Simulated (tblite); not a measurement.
Settings test, tblite on Al$_{2}$SbP

Simulated with tblite 0.8.0. This is a test of settings. The cell was built from a prototype and was relaxed with r2SCAN in plane waves (unnamed code). It may be hypothetical. All runs are without spin polarisation.

It is trigonal, P3m1 (No. 156); a = 4.104 Å, c = 6.784 Å in the conventional setting, 24.74 Å³ an atom. P is surrounded by 4 Al at 2.38–2.47 Å; Sb is surrounded by 4 Al at 2.59–2.66 Å; Al is surrounded by 1 P at 2.38 Å and 3 Sb at 2.59 Å; Al is surrounded by 3 P at 2.47 Å and 1 Sb at 2.66 Å.

The base run uses GFN1-xTB on a cluster of 72 atoms.

```python
import json
from ase import Atoms
from ase.build import make_supercell
from ase.units import Bohr, GPa, Hartree
from tblite.interface import Calculator

atoms = Atoms(['P', 'Sb', 'Al', 'Al'],
              cell=[[4.10405069, 0.0, 0.0], [-2.05202535, 3.55421216, 0.0], [0.0, 0.0, 6.7835525]],
              scaled_positions=[[0.666666667, 0.333333333, 0.001525127], [0.333333333, 0.666666667, 0.495565152], [0.666666667, 0.333333333, 0.650204142], [0.333333333, 0.666666667, 0.102705579]],
              pbc=True)
cluster = make_supercell(atoms, [[3, 0, 0], [0, 3, 0], [0, 0, 2]])
calc = Calculator('GFN1-xTB', cluster.numbers, cluster.positions / Bohr, lattice=cluster.cell[:] / Bohr, periodic=cluster.pbc)
calc.set('temperature', 0.02 / Hartree)
calc.set('max-iter', 150)
res = calc.singlepoint()
levels = res.get('orbital-energies') * Hartree
nv = round(res.get('orbital-occupations').sum() / 2)
cells = len(cluster) // len(atoms)
out = {'energy_per_cell': res.get('energy') * Hartree / cells, 'homo': levels[nv - 1], 'lumo': levels[nv],
       'stress': (-res.get('virial') * Hartree / cluster.get_volume() / GPa).tolist(), 'charges': res.get('charges')[:len(atoms)].tolist(), 'electrons': 2 * nv / cells}
json.dump(out, open('results.json', 'w'))
for key, value in out.items():
    print(key, value)
```

Command: `python run.py`. It took 14 s on 1 thread of Arm Neoverse N1, with other jobs on the host, peak memory 0.15 GiB.

It converged with no gap at the points read and a pressure of -1.92 GPa (positive in compression). xTB was fitted to molecules, so gaps, charges and pressures of solids can be far off.

Each further run moved one setting: temperature (electronic temperature in eV); accuracy (scale of the thresholds); method (Hamiltonian); cluster (size of the cluster in conventional cells). Changes are from the base run, which isn't itself converged in every setting; energies of another Hamiltonian, functional, basis or charge aren't compared, and those at a high electronic temperature are mostly its entropy term.

```json
{"setting": "temperature = 0.001", "how it ended": "converged", "gap change (eV)": "0.00", "energy change (meV/atom)": "0.7", "pressure change (GPa)": "0.00", "time (s)": "13"}
{"setting": "accuracy = 10.0", "how it ended": "converged", "gap change (eV)": "0.00", "energy change (meV/atom)": "0.0", "pressure change (GPa)": "0.00", "time (s)": "13"}
{"setting": "method = IPEA1-xTB", "how it ended": "converged", "gap change (eV)": "0.39", "energy change (meV/atom)": "–", "pressure change (GPa)": "-7.49", "time (s)": "12"}
{"setting": "cluster = 1x1x1 (poor on purpose)", "how it ended": "converged", "gap change (eV)": "0.00", "energy change (meV/atom)": "4280.5", "pressure change (GPa)": "54.00", "time (s)": "1.7"}
```

temperature = 0.001 changes nothing that matters here. accuracy = 10.0 changes nothing that matters here.

Spin-orbit coupling is left out, which matters wherever the heavy atoms make up the band edges.
